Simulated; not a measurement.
Ca2TeS as one 4-atom ordering (P4/mmm) on the rocksalt lattice, relaxed with r2SCAN in a plane-wave code. It is tetragonal, P4/mmm (No. 123); a = 4.297 Å, c = 6.077 Å in the conventional setting, 28.06 Å³ an atom. S has 6 Ca at 3.04 Å; Ca has 2 S at 3.04 Å and 4 Te at 3.04 Å; Te has 6 Ca at 3.04 Å; Ca has 2 Te at 3.04 Å and 4 S at 3.04 Å.

The axes x, y and z are those of this cell:
```xyz
4
Lattice="4.2973 0.0000 0.0000 0.0000 4.2973 0.0000 0.0000 0.0000 6.0769" Properties=species:S:1:pos:R:3 pbc="T T T"
S     0.0000    0.0000    0.0000
Ca    0.0000    0.0000    3.0385
Te    2.1487    2.1487    3.0385
Ca    2.1487    2.1487    0.0000
```

Unstrained: With PBE the gap is 1.781 eV and direct, at Γ. The r2SCAN gap is direct at Γ: 2.200 eV. With HSE06 the gap is 2.657 eV and direct, at Γ. Meshes: PBE 6×6×4, r2SCAN 6×6×4, HSE06 4×4×4. Strains are changes of length per length, and xy shears are angles. After each strain the atoms were relaxed again with r2SCAN within the symmetry that the strain leaves, so tilts or polar shifts that break it weren't tested; points keep the names that they have in the unstrained zone. No spin polarisation. The prototype was imposed, so other structures may be more stable.

**Question.** Apply uniaxial -3.45 % along x, other directions held. How far does the gap move, against the unstrained cell?

**Answer.** PBE: the gap goes from 1.781 to 1.544 eV (-0.237 eV); with r2SCAN the top three valence levels at Γ, grouped 2+1 from the top over 78 meV, become 1+1+1 over 251 meV. r2SCAN: the gap goes from 2.200 to 1.954 eV (-0.246 eV). HSE06: the gap goes from 2.657 to 2.400 eV (-0.257 eV). The r2SCAN energy rises by 10.0 meV an atom.

**Question.** Apply xy shear, engineering strain (angle) -0.76 %. How far does the gap move, against the unstrained cell?

**Answer.** PBE: the gap goes from 1.781 to 1.781 eV (0.000 eV); with r2SCAN the top three valence levels at Γ, grouped 2+1 from the top over 78 meV, become 1+1+1 over 79 meV. r2SCAN: the gap goes from 2.200 to 2.199 eV (-0.001 eV). HSE06: the gap goes from 2.657 to 2.656 eV (-0.001 eV). The r2SCAN energy rises by 0.2 meV an atom.

No spin-orbit coupling is included; it can move band edges with weight on the heavy atoms by tenths of an eV.

The meshes of the hybrids are coarse, so their gaps aren't converged to the digits shown.

The splittings at Γ are without spin-orbit coupling, which regroups them where it is of like size or larger.

Wall time of the runs with 4 atoms in the input: PBE single point (2 runs), 3.3 to 3.4 s each on 4 threads; r2SCAN single point (3 runs), 7.2 to 12 s each on 2 to 4 threads; PBE band structure, 12 s on 2 threads; PBE relaxation, 15 s on 2 threads; r2SCAN relaxation, 33 s on 2 threads; HSE06 single point (3 runs), 73 s to 3.3 min each on 2 to 4 threads. They ran on AMD EPYC 7R43 (Zen 3) or Arm Neoverse V1. Launch command of the longest: `dft run input.yaml --threads 2 --pin off --max-ram 2211MiB --backend cpu --events-out ev --progress --plain --runs-dir out`. Each time covers all that its run computed. The hosts were shared with other jobs. The program was a development build.
